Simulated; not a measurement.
Level of theory: DFT PBE, scalar-relativistic, plane waves, PAW. Several structures of ScI₃ were relaxed, and the powder pattern of one of them was computed from 10° to 70° in 2θ (λ = 1.5406 Å; lines under 1 % are left out).

Cu Kα1 powder pattern (kinematic, no thermal factors).
| 2θ (°) | relative intensity |
| --- | --- |
| 15.35 | 77 |
| 21.77 | 14 |
| 26.75 | 100 |
| 30.98 | 83 |
| 34.75 | 40 |
| 38.19 | 7 |
| 44.39 | 60 |
| 47.24 | 20 |
| 49.97 | 3 |
| 52.59 | 46 |
| 55.12 | 21 |
| 57.57 | 9 |
| 59.96 | 4 |
| 64.58 | 10 |
| 66.83 | 11 |
| 69.03 | 2 |

Task: Which structure gives it?
A.

Space group P4mm (No. 99). a = 5.531 Å, b = 5.531 Å, c = 7.379 Å, α = 90.00°, β = 90.00°, γ = 90.00°
| atom | site | symmetry | x | y | z |
| --- | --- | --- | --- | --- | --- |
| Sc | 1b | 4mm | 0.5000 | 0.5000 | 0.9053 |
| I | 2c | 2mm. | 0.5000 | 0.0000 | 0.0231 |
| I | 1b | 4mm | 0.5000 | 0.5000 | 0.5486 |

B.

Space group Fm-3m (No. 225). a = 7.906 Å, b = 7.906 Å, c = 7.906 Å, α = 90.00°, β = 90.00°, γ = 90.00°
```tsv
atom	site	symmetry	x	y	z
Sc	4a	m-3m	0.0000	0.0000	0.0000
I	8c	-43m	0.2500	0.7500	0.7500
I	4b	m-3m	0.5000	0.0000	0.0000
```

C.

Space group Pm-3m (No. 221). a = 5.768 Å, b = 5.768 Å, c = 5.768 Å, α = 90.00°, β = 90.00°, γ = 90.00°
```csv
atom,site,symmetry,x,y,z
Sc,1a,m-3m,0.0000,0.0000,0.0000
I,3d,4/mm.m,0.5000,0.0000,0.0000
```

Result: C. Its strongest line, at 2θ = 26.75°, has d = λ/(2 sin θ) = 3.330 Å and is the (1 1 1) reflection of the conventional Pm-3m cell with a = 5.768 Å. The others have their strongest lines at 25.8° (A); 32.0° (B).

The cells needn't be stable.
